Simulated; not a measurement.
LiGaO2, ordered on the rocksalt lattice (R-3m) with 4 atoms a cell, relaxed with r2SCAN. The symmetry is R-3m (No. 166, trigonal); a = 2.908 Å, c = 14.407 Å in the conventional setting, 8.79 Å³ an atom. Li is surrounded by 6 O at 2.14 Å; Ga is surrounded by 6 O at 2.00 Å; O is surrounded by 3 Ga at 2.00 Å and 3 Li at 2.14 Å.

```cif
data_structure
_symmetry_space_group_name_H-M 'R-3m:H'
_symmetry_Int_Tables_number 166
_cell_length_a 2.9077
_cell_length_b 2.9077
_cell_length_c 14.4071
_cell_angle_alpha 90.000
_cell_angle_beta 90.000
_cell_angle_gamma 120.000
_cell_volume 105.49
loop_
_atom_site_label
_atom_site_type_symbol
_atom_site_symmetry_multiplicity
_atom_site_Wyckoff_symbol
_atom_site_fract_x
_atom_site_fract_y
_atom_site_fract_z
_atom_site_occupancy
Li1 Li 3 a 0.00000 0.00000 0.00000 1
Ga1 Ga 3 b 0.66667 0.33333 0.83333 1
O1 O 6 c 0.33333 0.66667 0.90815 1
```

The questions ask for values computed with a PAW code on this geometry. Simulation only: non-magnetic, and no claim that this is the phase found in nature.

(1) What gap does LDA give, and where are the band edges?

(2) How does the gap change from LDA to PBE+SOC (10×10×10)?

(3) What does r2SCAN give for the gap (10×10×10 mesh)?

(4) How does the gap change from LDA to HSE06 (8×8×8)?

(5) What does G0W0@PBE with 104 empty bands, a screening cutoff of 120 eV and a 6×6×6 mesh give?

(6) What are ε∞ and the Born charges with r2SCAN?

(7) Relaxed again with PBEsol, is the cell stable at the zone centre, and where do its optical modes lie?

## Answers

(1) With LDA the valence top lies at k = (-0.005, 0.177, -0.182) and the conduction bottom at Γ, 4.09 eV higher; the smallest vertical gap, at Γ, is 4.29 eV.

(2) PBE+SOC gives an indirect gap of 4.16 eV, from k = (-0.005, 0.177, -0.182) to Γ; the least direct gap is 4.35 eV at Γ. Spin-orbit coupling itself accounts for 0.00 eV. The gap differs by +0.07 eV from LDA's.

(3) With r2SCAN the valence top lies at k = (-0.005, 0.177, -0.182) and the conduction bottom at Γ, 4.88 eV higher; the smallest vertical gap, at Γ, is 5.08 eV. The gap differs by +0.79 eV from LDA's.

(4) With HSE06 the valence top lies at k = (-0.005, 0.177, -0.182) and the conduction bottom at Γ, 5.93 eV higher; the smallest vertical gap, at Γ, is 6.12 eV. The gap differs by +1.84 eV from LDA's.

(5) 6.14 eV (PBE's gap over the path plus the quasiparticle shift read on the mesh). Over the mesh points the PBE gap of 4.17 eV becomes a quasiparticle gap of 6.15 eV (Γ–S₀ (0.49 of the way from Γ) to Γ), a change of +1.98 eV. Renormalisation factors Z lie between 0.77 and 0.85. The G0W0 figures hold for the stated bands, cutoff and mesh and aren't extrapolated.

(6) The clamped-ion dielectric constant comes out as 3.64 along x and y, 3.10 along z. Born charges, averaged over directions: Li +1.18, Ga +2.94, O -2.06 e.

(7) The zone-centre optical frequencies run from 209 to 567 cm⁻¹, none imaginary (the rest of the zone wasn't tested). With the long-range field the highest mode reaches 653 cm⁻¹.

Only the levels marked +SOC include spin-orbit coupling.

Where an edge lies off the special points, it is a point of the mesh or the k point where a search put PBE's edge or least direct gap, reused for the other functionals, whose own edges may lie a little apart; PBE's own value is read along its path and can be a few hundredths of an eV high.

Coordinates of k points refer to the reciprocal vectors of the primitive cell of the runs.

With a shallow d shell on the cation, G0W0 converges slowly in bands and cutoff, so these values are in doubt.

Cost: 11 timed runs behind this needed 4.9 s to 7.5 min of wall time each (median 48 s), on 2 threads of Arm Neoverse N1. Of these: LDA single point (4 atoms), 4.9 s; PBE band structure (4 atoms), 5.5 s; PBEsol relaxation (4 atoms), 34 s; r2SCAN relaxation (4 atoms), 48 s; PBEsol phonon run, 2.9 min; HSE06 single point (4 atoms), 7.5 min. Launch command: `dft run input.yaml --threads 2 --pin off --max-ram 2211MiB --backend cpu --events-out ev --progress --plain --runs-dir out`. Each time covers all that its run computed. The hosts were shared with other jobs. The program was a development build.
